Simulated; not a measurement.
A crystal relaxed with r2SCAN has space group P-4m2 (No. 115) and a = 3.663 Å, c = 10.755 Å.

```json
{"atom": "B", "site": "2g", "x": "0.5000", "y": "0.0000", "z": "0.8933"}
{"atom": "As", "site": "1b", "x": "0.5000", "y": "0.5000", "z": "0.0000"}
{"atom": "As", "site": "2e", "x": "0.0000", "y": "0.0000", "z": "0.2135"}
{"atom": "Xx", "site": "2g", "x": "0.5000", "y": "0.0000", "z": "0.3581"}
{"atom": "As", "site": "1c", "x": "0.5000", "y": "0.5000", "z": "0.5000"}
```

With r2SCAN the gap is 0.83 eV and direct, at Γ. HSE06 gives a direct gap of 1.27 eV at Γ. A second conduction valley, at M, lies only 32 meV higher, so their order isn't settled. Meshes: r2SCAN 8×8×4, HSE06 4×4×2.

Question: Which element is Xx?
A. Al
B. In
C. Ga
D. Tl

Answer: A. Xx is Al: AlBAs₂ as one 8-atom ordering (P-4m2) on the zincblende lattice. Around B lie 4 As at 2.16 Å; around As lie 4 B at 2.16 Å; around As lie 2 B at 2.16 Å and 2 Al at 2.40 Å; around Al lie 4 As at 2.38–2.40 Å; around As lie 4 Al at 2.38 Å.

Simulation only: spin-unpolarised, and no claim that this is the phase found in nature.

Spin-orbit coupling is left out.

The meshes of the hybrids are coarse, so their gaps aren't converged to the digits shown.

Time and hardware: 6 timed runs behind this (inputs of 8 atoms) took 26 s to 3.4 min of wall time each (median 48 s), on 4 threads of Intel Xeon at 2.5 GHz (Skylake/Cascade Lake). For example: r2SCAN single point, 33 s; HSE06 single point, 2.9 min. The times give a sense of scale, and aren't a controlled comparison. The hosts were shared with other jobs. The program was a development build.
